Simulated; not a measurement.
Computed with an electronic-structure code (plane waves, PAW, 420 eV cutoff): HSE06, scalar-relativistic, no spin polarisation, Γ-centred 8×8×8 mesh, 0.05 eV Gaussian smearing. The datasets are the program's generated set soft_2.

A crystal of composition XC2, relaxed at this level of theory, gives this pattern between 10° and 80°.

Cu Kα1 powder pattern (kinematic, no thermal factors).
| 2θ (°) | relative intensity |
| --- | --- |
| 26.40 | 100 |
| 27.23 | 36 |
| 32.13 | 56 |
| 42.61 | 41 |
| 46.09 | 19 |
| 47.62 | 29 |
| 53.89 | 30 |
| 54.35 | 20 |
| 56.16 | 3 |
| 66.20 | 8 |
| 67.22 | 6 |
| 68.43 | 19 |
| 73.57 | 6 |
| 73.96 | 8 |
| 75.50 | 6 |
| 76.47 | 8 |
| 76.65 | 8 |

Which lattice and cell does the pattern come from?

Tetragonal, space group I4/mmm (No. 139), a = 3.936 Å, b = 3.936 Å, c = 6.546 Å, α = 90.00°, β = 90.00°, γ = 90.00°. The line positions fix the lattice at most, not the space group, and lines under 1 % of the strongest aren't listed; this is the group of the computed cell.

A compound XC2 has these computed properties.

* Band gap: zero (metallic)
* Density of states at the Fermi level: about 0.3 states/(eV·atom)
* f electrons (orthogonalised atomic orbitals): X 0.16
* Bulk modulus (Birch–Murnaghan): 94 GPa
* Pressure derivative B0′: 4.6

Sites: X on 2a, C on 4e.

Which element is X?
A. Ba
B. Ce
C. Pr
D. La

D. X is La, so the compound is LaC2.

The start was a prototype's sites filled with these elements; the Crystallography Open Database holds the compound in this structure.

For elements this heavy, spin–orbit coupling would shift levels and gaps; it isn't included here. The cell is a metal with an odd number of electrons, and spin polarisation wasn't tried. Pressures of hybrids are less tightly converged. For a metal under a hybrid functional this mesh is coarse.

Wall times with 3 atoms in the input, where recorded: HSE06 fixed-volume relaxation (4 runs), 2.8 to 3 min each; HSE06 single point, 5.4 min. They ran on 4 threads of Arm Neoverse V2. Launch command: `dft run input.yaml --threads 4 --pin off --max-ram 8192MiB --backend cpu --events-out ev --progress --plain --runs-dir out`. This isn't a like-for-like benchmark. The hosts were shared with other jobs. The program was a development build.
